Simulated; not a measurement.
**Structure search for C₄N**

All numbers below come from DFT PBE, scalar-relativistic, plane waves, PAW. Settings: cutoff 420 eV, Γ-centred meshes spaced at most about 0.3 Å⁻¹, and about 0.25 Å⁻¹ or finer for metals (2π included), Gaussian smearing. Spin is collinear in cells that carry moments; the others ran without spin or lost their moments.

The zero of energy is the elements' standard structures at the same level (N₂ as a molecule); no fitted shifts are applied.

All energies are static (0 K, no zero-point motion). Larger cells and other orderings weren't all tried, so the list isn't exhaustive. Weakly bound directions are ill-defined at this level, which has no dispersion term (C2/m, P6/mmm, Cmmm, I-43m), and this can change margins and order among such cells. In C2/m, Cmmm, I-43m, Im-3m, Pm-3m an odd number of electrons in the primitive cell allows no gap without spin; a larger cell or a magnetic state could open one. The reference form of C is held partly by dispersion forces, which this level lacks. The magnetic state reached may not be the lowest.

Invented guesses were relaxed alike, and ends that match in structure, energy and magnetic state were merged. ΔE counts from the first row. Coordination counts C atoms around N (those within 1.25 times the shortest such distance or 1.15 times the sum of covalent radii; a plus sign parts nearer from farther groups; the shortest distance is added where it is long for a bond). The ends were matched against large subsets of the Crystallography Open Database and the Materials Project, so a missing match doesn't prove that a structure is unreported.

```
#                                   reached from  type and space group  atoms  Å³/atom        coordination  ΔE (meV/atom)  gap on mesh (eV)           moments  in databases
1  4-, 5-connected net, elements by coordination         C2/m (No. 12)      5     13.6                 N 2              0              0.00              none      no match
2         Co4H type (P-3m1), changed on relaxing      P6/mmm (No. 191)      5     11.8  N 12+12 from 3.9 Å            158              0.00  parallel, 0.9 μB      no match
3                              OsCl4 type (Cmmm)         Cmmm (No. 65)      5     10.6                 N 2           1415              0.00              none      no match
4                              SiF4 type (I-43m)       I-43m (No. 217)      5      7.6                 N 4           2565              0.00              none      no match
5                             MnGa4 type (Im-3m)       Im-3m (No. 229)      5      7.3      N 8 from 1.8 Å           3286              0.00              none      no match
6                              Co4N type (Pm-3m)       Pm-3m (No. 221)      5      7.4                 N 6           3444              0.00              none      no match
```

The lowest: Space group C2/m (No. 12), monoclinic, a = 4.929 Å, b = 7.683 Å, c = 3.602 Å, β = 95.3°. C on its first site is surrounded by 1 C at 1.23 Å and 1 C at 1.41 Å; around C on its second site lie 1 N at 1.30 Å and 2 C at 1.41–1.49 Å; N has 2 C at 1.30 Å. Its energy over the elements is +0.87 eV/atom. It can't be a ground state, since the elements alone are lower. An observed structure of this formula, if there is one, may be missing.

```
C N
1.0
     2.46430   -3.84170    0.00000
     2.46430    3.84170    0.00000
    -0.33077    0.00000    3.58686
C N
4 1
Cartesian
  0.4309 0.0000 1.9417
  4.1670 0.0000 1.6452
  2.8118 0.0000 1.2508
  1.7860 0.0000 2.3361
  2.4643 0.0000 0.0000
```

The second: Space group P6/mmm (No. 191), hexagonal, a = 2.441 Å, c = 11.476 Å. Around C lie 3 C at 1.41 Å; N is surrounded by 6 N at 2.44 Å (long contacts). Counting C atoms around N, the first has N 2 and the second has N 12+12 from 3.9 Å. The first holds C–C chains (shortest 1.23 Å); the second holds C–C nets (shortest 1.41 Å). Cells relaxed within their symmetry can be saddle points. Some candidate types were left out of the draw beforehand, so a known form may be missing.

The lowest cell is a conjugated covalent network: the 1.23 Å C–C contact is close to a triple bond, and the 1.30 Å C–N contacts suggest partial double bonding at two-coordinate N. It still lies above the elements, since no C–N framework here makes up for the very strong triple bond of N₂ together with the π-bonded sheets of graphite.

The second cell is hardly a carbon nitride at all. Its carbon is essentially intact graphene, with layers of unbonded N atoms in between, so its energy probably reflects mainly the missing N₂ bond. Its moment fits open-shell N 2p states, reduced from the free-atom value probably by N–N overlap or charge transfer.

The four-, six- and eight-coordinate N cells lie far higher. For the six- and eight-coordinate ones, of the Co4N and MnGa4 types, this is probably because such packings suit metallic bonding, not the few directed bonds of C and N. The four-coordinate one is different: its SiF4 type is a packing of tetrahedral molecules, whose outer atoms need only one bond each, and this probably suits C badly. Coordination of N alone doesn't set the order, however: Cmmm shares two-coordinate N with the lowest cell yet lies well above it, and Pm-3m lies above the eight-coordinate Im-3m. Whether the C2/m network could persist kinetically against loss of N₂ remains open.
